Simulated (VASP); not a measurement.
**Ca7YF16 (a cell with a defect) (Fluorite): electric field gradients with r2SCAN**

Crystal: Ca7YF16 (a cell with a defect) (Fluorite).

```
Y Ca F
1.0
     0.00000    5.46200    5.46200
     5.46200    0.00000    5.46200
     5.46200    5.46200    0.00000
Y Ca F
1 7 16
Direct
  0.00000 0.00000 0.00000
  0.00000 0.00000 0.50000
  0.00000 0.50000 0.00000
  0.00000 0.50000 0.50000
  0.50000 0.00000 0.00000
  0.50000 0.00000 0.50000
  0.50000 0.50000 0.00000
  0.50000 0.50000 0.50000
  0.12071 0.12071 0.12071
  0.12071 0.12071 0.63786
  0.12071 0.63786 0.12071
  0.11865 0.62712 0.62712
  0.63786 0.12071 0.12071
  0.62712 0.11865 0.62712
  0.62712 0.62712 0.11865
  0.62712 0.62712 0.62712
  0.37288 0.37288 0.37288
  0.37288 0.37288 0.88135
  0.37288 0.88135 0.37288
  0.36214 0.87929 0.87929
  0.88135 0.37288 0.37288
  0.87929 0.36214 0.87929
  0.87929 0.87929 0.36214
  0.87929 0.87929 0.87929
```

```json
{"Program": "VASP 6.6.1", "Task": "electric field gradients", "Functional": "r2SCAN", "Potentials or basis": "VASP PAW PBE potentials, release 64 (Y_sv, Ca_sv, F)", "Cutoff": "520 eV", "k mesh": "3 × 3 × 3", "Occupations": "fermi-dirac, width 0.01 eV", "Spin": "no spin polarisation", "Dipole correction": "no", "Charge": "1", "Further INCAR settings": "LREAL = Auto; ALGO = Normal; EDIFF = 1e-08; NBANDS = 114; NELECT = 192.0"}
```

```json
{
  "Largest force": "0.050 eV/Å",
  "Band gap on the k mesh": "7.98 eV, direct"
}
```

Forces on the atoms (eV/Å):
```
Y    0.000  0.000  0.000
Ca   0.000  0.000  0.000
Ca   0.000  0.000  0.000
Ca   0.000  0.000  0.000
Ca   0.000  0.000  0.000
Ca   0.000  0.000  0.000
Ca   0.000  0.000  0.000
Ca   0.000  0.000  0.000
F   -0.011 -0.011 -0.011
F    0.011  0.011 -0.011
F    0.011 -0.011  0.011
F   -0.029  0.029  0.029
F   -0.011  0.011  0.011
F    0.029 -0.029  0.029
F    0.029  0.029 -0.029
F   -0.029 -0.029 -0.029
F    0.029  0.029  0.029
F   -0.029 -0.029  0.029
F   -0.029  0.029 -0.029
F    0.011 -0.011 -0.011
F    0.029 -0.029 -0.029
F   -0.011  0.011 -0.011
F   -0.011 -0.011  0.011
F    0.011  0.011  0.011
```

Levels at points of the mesh, in eV from the valence-band top:
```
           k point  band 92  band 93  band 94  band 95  band 96  band 97  band 98  band 99  band 100  band 101
(0.00, 0.00, 0.00)    -0.25    -0.25    -0.11     0.00     0.00     7.98     8.32     8.32      8.80      9.44
```

Electric field gradients, principal values (V/Å²):
| atom | Vxx | Vyy | Vzz |
| --- | --- | --- | --- |
| 1 Y | 0.000 | 0.000 | 0.000 |
| 2 Ca | 1.111 | 7.526 | -8.636 |
| 3 Ca | 1.111 | 7.526 | -8.636 |
| 4 Ca | 1.111 | 7.527 | -8.637 |
| 5 Ca | 1.111 | 7.526 | -8.636 |
| 6 Ca | 1.111 | 7.527 | -8.637 |
| 7 Ca | 1.111 | 7.527 | -8.637 |
| 8 Ca | 0.000 | 0.000 | -0.001 |
| 9 F | -6.119 | -6.119 | 12.237 |
| 10 F | -6.107 | -6.120 | 12.226 |
| 11 F | -6.107 | -6.120 | 12.226 |
| 12 F | -1.053 | -1.056 | 2.109 |
| 13 F | -6.107 | -6.120 | 12.226 |
| 14 F | -1.053 | -1.056 | 2.109 |
| 15 F | -1.053 | -1.056 | 2.109 |
| 16 F | -1.055 | -1.055 | 2.111 |
| 17 F | -1.055 | -1.055 | 2.111 |
| 18 F | -1.053 | -1.056 | 2.109 |
| 19 F | -1.053 | -1.056 | 2.109 |
| 20 F | -6.107 | -6.120 | 12.226 |
| 21 F | -1.053 | -1.056 | 2.109 |
| 22 F | -6.107 | -6.120 | 12.226 |
| 23 F | -6.107 | -6.120 | 12.226 |
| 24 F | -6.119 | -6.119 | 12.237 |

Wall time 27 min on 1 thread of Intel(R) Xeon(R) Platinum 8375C CPU @ 2.90GHz (Ice Lake), on a shared host, peak memory 0.6 GiB.

Caveat: the cell carries a net charge on a neutralising background, which shifts energy and pressure; the cell is charged against a uniform background, so pressure and absolute levels hang on convention; the PAW data sets were made with another functional, which shifts forces and pressure a little. r2SCAN opens gaps a little over a GGA but as a rule still falls short of measured ones.
